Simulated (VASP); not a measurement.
# W4C3 in VASP: work function with PBE

Aim: the work function of W4C3 with PBE.

Everything below comes from runs of VASP 6.6.1. Logs are shortened: lines on timing, memory, paths and dates and some standing lists are left out, and cuts for length are marked.

### Step 1. Starting point

The cell holds a slab with vacuum, 7 atoms: a = 2.923 Å, b = 2.923 Å, c = 35.377 Å, α = 90.00°, β = 90.00°, γ = 120.00°.

The cell was built by a generator and needn't be a form met in nature.

### Step 2. Work function, PBE

INCAR

```
SYSTEM = W4C3
PREC = Accurate ; ENCUT = 520
EDIFF = 1E-6 ; ISMEAR = 1
SIGMA = 0.1 ; LREAL = .False.
LASPH = .True. ; NELM = 100
ALGO = Normal ; ISIF = 2
LWAVE = .False. ; LCHARG = .True.
LDIPOL = .True. ; IDIPOL = 3
DIPOL = 0.5 0.5 0.500 ; GGA = PE
LVHAR = .True. ; LVACPOTAV = .True.
KPAR = 2
```

KPOINTS

```
Automatic mesh
0
Gamma
  13 13 1
  0 0 0
```

POSCAR

```
W4C3                                    
1.0
    1.4613884900      2.5311991400      0.0000000000
   -2.9227769700      0.0000000000      0.0000000000
    0.0000000000      0.0000000000     35.3773575300
  W               C             
     4     3
Selective dynamics
Direct
     0.0000000000000000    0.0000000000000000    0.3790655600000008   F   F   F
     0.0000000000000000    0.0000000000000000    0.4583329942826808   T   T   T
     0.0000000000000000    0.0000000000000000    0.5390077201546308   T   T   T
     0.0000000000000000    0.0000000000000000    0.6182319121250006   T   T   T
     0.6666669999999968    0.3333330000000032    0.4174985004515860   T   T   T
     0.6666669999999968    0.3333330000000032    0.4986833266520198   T   T   T
     0.6666669999999968    0.3333330000000032    0.5798207642571594   T   T   T
```

Potentials or basis: VASP PAW PBE potentials, release 64 (W_sv, C).

Started as:

```console
> cat potpaw_PBE.64/W_sv/POTCAR potpaw_PBE.64/C/POTCAR > POTCAR
> mpirun -np 2 vasp_std > vasp.out
```

OUTCAR:

```text
SYSTEM = W4C3
   PREC = Accurate
   ENCUT = 520
   EDIFF = 1E-6
   ISMEAR = 1
   LREAL = .False.
   LASPH = .True.
   NELM = 100
   ISIF = 2
   GGA = PE

 ion  position               nearest neighbor table
   1  0.000  0.000  0.379-   5 2.17   5 2.17   5 2.17   2 2.80
   2  0.000  0.000  0.458-   6 2.21   6 2.21   6 2.21   5 2.22   5 2.22   5 2.22   1 2.80   3 2.85

   3  0.000  0.000  0.539-   6 2.21   6 2.21   6 2.21   7 2.22   7 2.22   7 2.22   4 2.80   2 2.85

   4  0.000  0.000  0.618-   7 2.17   7 2.17   7 2.17   3 2.80
   5  0.667  0.333  0.417-   1 2.17   1 2.17   1 2.17   2 2.22   2 2.22   2 2.22
   6  0.667  0.333  0.499-   3 2.21   3 2.21   3 2.21   2 2.21   2 2.21   2 2.21
   7  0.667  0.333  0.580-   4 2.17   4 2.17   4 2.17   3 2.22   3 2.22   3 2.22

  LATTYP: Found a hexagonal cell.
 ALAT       =     2.9227770023
 C/A-ratio  =    12.1040221346

  Lattice vectors:

 A1 = (   1.4613884900,   2.5311991400,   0.0000000000)
 A2 = (  -2.9227769700,   0.0000000000,   0.0000000000)
 A3 = (   0.0000000000,   0.0000000000,  35.3773575300)

Analysis of symmetry for initial positions (statically):
=====================================================================
 Subroutine PRICEL returns:
 Original cell was already a primitive cell.

 Routine SETGRP: Setting up the symmetry group for a
 hexagonal supercell.

 Subroutine GETGRP returns: Found  6 space group operations
 (whereof  6 operations were pure point group operations)
 out of a pool of 24 trial point group operations.

The static configuration has the point symmetry C_3v.

Analysis of symmetry for dynamics (positions and initial velocities):
=====================================================================
 Subroutine PRICEL returns:
 Original cell was already a primitive cell.

 Routine SETGRP: Setting up the symmetry group for a
 hexagonal supercell.

 Subroutine GETGRP returns: Found  6 space group operations
 (whereof  6 operations were pure point group operations)
 out of a pool of 24 trial point group operations.

The dynamic configuration has the point symmetry C_3v.

Analysis of constrained symmetry for selective dynamics:
=====================================================================
 Subroutine PRICEL returns:
 Original cell was already a primitive cell.

 Routine SETGRP: Setting up the symmetry group for a
 hexagonal supercell.

 Subroutine GETGRP returns: Found  6 space group operations
 (whereof  6 operations were pure point group operations)
 out of a pool of 24 trial point group operations.

The constrained configuration has the point symmetry C_3v.

 Subroutine INISYM returns: Found  6 space group operations
 (whereof  6 operations are pure point group operations),
 and found     1 'primitive' translations

----------------------------------------------------------------------------------------

                                     Primitive cell

  volume of cell :     261.7263

  direct lattice vectors                    reciprocal lattice vectors
     1.461388490  2.531199140  0.000000000     0.000000000  0.395069666  0.000000000
    -2.922776970  0.000000000  0.000000000    -0.342140372  0.197534834  0.000000000
     0.000000000  0.000000000 35.377357530     0.000000000  0.000000000  0.028266667

  length of vectors
     2.922777002  2.922776970 35.377357530     0.395069666  0.395069671  0.028266667

  position of ions in fractional coordinates (direct lattice)
     0.000000000  0.000000000  0.379065560
     0.000000000  0.000000000  0.458332994
     0.000000000  0.000000000  0.539007720
     0.000000000  0.000000000  0.618231912
     0.666667000  0.333333000  0.417498500
     0.666667000  0.333333000  0.498683327
     0.666667000  0.333333000  0.579820764

  ion indices of the primitive-cell ions
   primitive index   ion index
                 1           1
                 2           2
                 3           3
                 4           4
                 5           5
                 6           6
                 7           7

----------------------------------------------------------------------------------------

 KPOINTS: Automatic mesh

Automatic generation of k-mesh.
 Grid dimensions read from file:
 generate k-points for:   13   13    1

 Generating k-lattice:

  Cartesian coordinates                     Fractional coordinates (reciprocal lattice)
     0.000000000  0.030389974  0.000000000     0.076923077  0.000000000  0.000000000
    -0.026318490  0.015194987  0.000000000     0.000000000  0.076923077  0.000000000
     0.000000000  0.000000000  0.028266667     0.000000000  0.000000000  1.000000000

  Length of vectors
     0.030389974  0.030389975  0.028266667

  Shift w.r.t. Gamma in fractional coordinates (k-lattice)
     0.000000000  0.000000000  0.000000000

 Subroutine IBZKPT returns following result:
 ===========================================

 Found     21 irreducible k-points:

 Following reciprocal coordinates:
            Coordinates               Weight
  0.000000  0.000000  0.000000      1.000000
  0.076923  0.000000  0.000000      6.000000
  0.153846  0.000000  0.000000      6.000000
  0.230769  0.000000  0.000000      6.000000
  0.307692  0.000000  0.000000      6.000000
  0.384615  0.000000  0.000000      6.000000
[... 13 lines left out ...]
  0.384615  0.230769  0.000000      6.000000
  0.307692  0.307692  0.000000      6.000000
   k-points           NKPTS =     21   k-points in BZ     NKDIM =     21   number of bands    NBANDS=     40
   number of dos      NEDOS =    301   number of ions     NIONS =      7
   total plane-waves  NPLWV = 155520
   dimension x,y,z NGX =    24 NGY =   24 NGZ =  270
   dimension x,y,z NGXF=    48 NGYF=   48 NGZF=  540
   ions per type =               4   3
   NGX,Y,Z   is equivalent  to a cutoff of  13.65, 13.65, 12.69 a.u.
   NGXF,Y,Z  is equivalent  to a cutoff of  27.30, 27.30, 25.38 a.u.
 SYSTEM =  W4C3
   PREC   = accura    normal or accurate (medium, high low for compatibility)
   ISTART =      0    job   : 0-new  1-cont  2-samecut
   ICHARG =      2    charge: 1-file 2-atom 10-const
   ISPIN  =      1    spin polarized calculation?
   LNONCOLLINEAR =      F non collinear calculations
   LSORBIT =      F    spin-orbit coupling
   LASPH  =      T    aspherical Exc in radial PAW
   ENCUT  =  520.0 eV  38.22 Ry    6.18 a.u.   5.43  5.43 65.78*2*pi/ulx,y,z
   NELM   =    100;   NELMIN=  2; NELMDL= -5     # of ELM steps
   EDIFF  = 0.1E-05   stopping-criterion for ELM
   LREAL  =      F    real-space projection
   EDIFFG = 0.1E-04   stopping-criterion for IOM
   NSW    =      0    number of steps for IOM
   IBRION =     -1    ionic relax: 0-MD 1-quasi-New 2-CG
   NFREE  =      0    steps in history (QN), initial steepest desc. (CG)
   ISIF   =      2    stress and relaxation
   ISYM   =      2    0-nonsym 1-usesym 2-fastsym
   POTIM  = 0.5000    time-step for ionic-motion
   TEBEG  =    0.0;   TEEND  =   0.0 temperature during run
   PSTRESS=    0.0 pullay stress
   NELECT =      68.0000    total number of electrons
   NUPDOWN=      -1.0000    fix difference up-down
   EMIN   =  10.00;   EMAX   =-10.00  energy-range for DOS
   EFERMI =   0.00;   METHOD = LEGACY
   ISMEAR =     1;   SIGMA  =   0.10  broadening in eV -4-tet -1-fermi 0-gaus
   EFERMI_NEDOS =   21; number of points for ismear=-14 and -15
   IALGO  =     38    algorithm
   IMIX   =      4    mixing-type and parameters
     AMIX     =   0.40;   BMIX     =  1.00
     AMIX_MAG =   1.60;   BMIX_MAG =  1.00
  volume/ion in A,a.u.               =      37.39       252.32
  Fermi-wavevector in a.u.,A,eV,Ry     =   1.044629  1.974062 14.847349  1.091249
  Thomas-Fermi vector in A             =   2.179390
   LORBIT       =      0    0 simple, 1 ext, 2 COOP (PROOUT), +10 PAW based schemes
   GGA     = PE    functional components
   LHFCALC =     F    Hartree Fock is set to
   AEXX    =    0.0000 exact exchange contribution
   IVDW    =     0    specifies the selected vdW correction
   LEPSILON=     F    determine dielectric tensor
   LRPA    =     F    only Hartree local field effects (RPA)
 non-spin polarized calculation
 Methfessel and Paxton  Order N= 1 SIGMA  =   0.10
  energy-cutoff  :      520.00
  volume of cell :      261.73
 maximum number of plane-waves:      7177
 NGX is ok and might be reduce to    24
   NGX = 11   NGY = 11   NGZ =131

 dipolmoment           0.000000      0.000000     -0.000033 electrons x Angstroem

 number of electron      68.0000005 magnetization

 dipolmoment           0.000000      0.000000      0.000014 electrons x Angstroem

 Free energy of the ion-electron system (eV)
  ---------------------------------------------------
  ext. energy  EPLUGINS =         0.00000000
  ---------------------------------------------------
  free energy    TOTEN  =       -77.22892957 eV

  energy without entropy =      -77.22982378  energy(sigma->0) =      -77.22922764

 E-fermi :   0.0437     XC(G=0):  -4.7781

 val. band max:        0.0015138863   @ k =   0.1538   0.0000   0.0000
 cond. band min:       0.1080845550   @ k =   0.0769   0.0769   0.0000
 fundamental gap:      0.1065706687
 Fermi energy:         0.0437384525

 k-point     1 :       0.0000    0.0000    0.0000
  band No.  band energies     occupation
      1     -74.3693      2.00000
      2     -74.3505      2.00000
      3     -74.1408      2.00000
      4     -74.1396      2.00000
      5     -39.0167      2.00000
      6     -38.7860      2.00000
[... 32 lines left out ...]
     39       1.5488     -0.00000
     40       1.7747     -0.00000

 k-point     2 :       0.0769    0.0000    0.0000
  band No.  band energies     occupation
      1     -74.3663      2.00000
      2     -74.3475      2.00000
      3     -74.1378      2.00000
      4     -74.1367      2.00000
      5     -39.0082      2.00000
      6     -38.7787      2.00000
[... 806 lines left out ...]
     39       2.8078      0.00000
     40       3.6750      0.00000

 k-point    21 :       0.3077    0.3077    0.0000
  band No.  band energies     occupation
      1     -74.3097      2.00000
      2     -74.2915      2.00000
      3     -74.0838      2.00000
      4     -74.0826      2.00000
      5     -38.8477      2.00000
      6     -38.8198      2.00000
[... 32 lines left out ...]
     39       2.7494      0.00000
     40       3.5582      0.00000

------------------------ aborting loop because EDIFF is reached ----------------------------------------

  FORCE on cell =-STRESS in cart. coord.  units (eV):
  Direction    XX          YY          ZZ          XY          YZ          ZX
  --------------------------------------------------------------------------------------
  -------------------------------------------------------------------------------------
  Total       -5.2293949     -5.2293950     -0.1394778     -0.0000000     -0.0000000      0.0000000
  in kB      -32.0121350    -32.0121359     -0.8538241     -0.0000001     -0.0000000      0.0000000
  external PRESSURE =     -21.6260317 kB  Pullay stress =       0.0000000 kB

 VOLUME and BASIS-vectors are now :
 -----------------------------------------------------------------------------
  energy-cutoff  :      520.00
  volume of cell :      261.73
      direct lattice vectors                 reciprocal lattice vectors
     1.461388490  2.531199140  0.000000000     0.000000000  0.395069666  0.000000000
    -2.922776970  0.000000000  0.000000000    -0.342140372  0.197534834  0.000000000
     0.000000000  0.000000000 35.377357530     0.000000000  0.000000000  0.028266667

 POSITION                                       TOTAL-FORCE (eV/Angst)
 -----------------------------------------------------------------------------------
      0.00000      0.00000     13.41034        -0.000000     -0.000000      0.026782
      0.00000      0.00000     16.21461        -0.000000      0.000000     -0.015016
      0.00000      0.00000     19.06867        -0.000000      0.000000      0.002960
      0.00000      0.00000     21.87141        -0.000000     -0.000000     -0.002955
      0.00000      1.68747     14.76999         0.000000     -0.000000     -0.002817
      0.00000      1.68747     17.64210         0.000000      0.000000     -0.010877
      0.00000      1.68747     20.51253         0.000000      0.000000      0.001922
 -----------------------------------------------------------------------------------
    total drift:                               -0.000985     -0.000569     -0.000166

  FREE ENERGIE OF THE ION-ELECTRON SYSTEM (eV)
  ---------------------------------------------------
  free  energy   TOTEN  =       -77.2289295664 eV

  energy  without entropy=      -77.2298237846  energy(sigma->0) =      -77.22922764

 vacuum level on the upper side and lower side of the slab         4.934         4.934
```

It took 2 min on 2 MPI ranks of Intel Xeon 6975P-C (Granite Rapids), shared host; peak memory 0.49 GiB.

Results:

```yaml
Free_energy: -77.2289 eV
Largest_force: 0.027 eV/Å
Band_gap_on_the_k_mesh: none (metal or under the smearing width)
Work_function_of_the_upper_face: 4.89 eV
Work_function_of_the_lower_face: 4.89 eV
```

Forces on the atoms (eV/Å):
```
W    0.000  0.000  0.027
W    0.000  0.000 -0.015
W    0.000  0.000  0.003
W    0.000  0.000 -0.003
C    0.000  0.000 -0.003
C    0.000  0.000 -0.011
C    0.000  0.000  0.002
```

Spin-orbit coupling is left out, which matters for the levels of W.
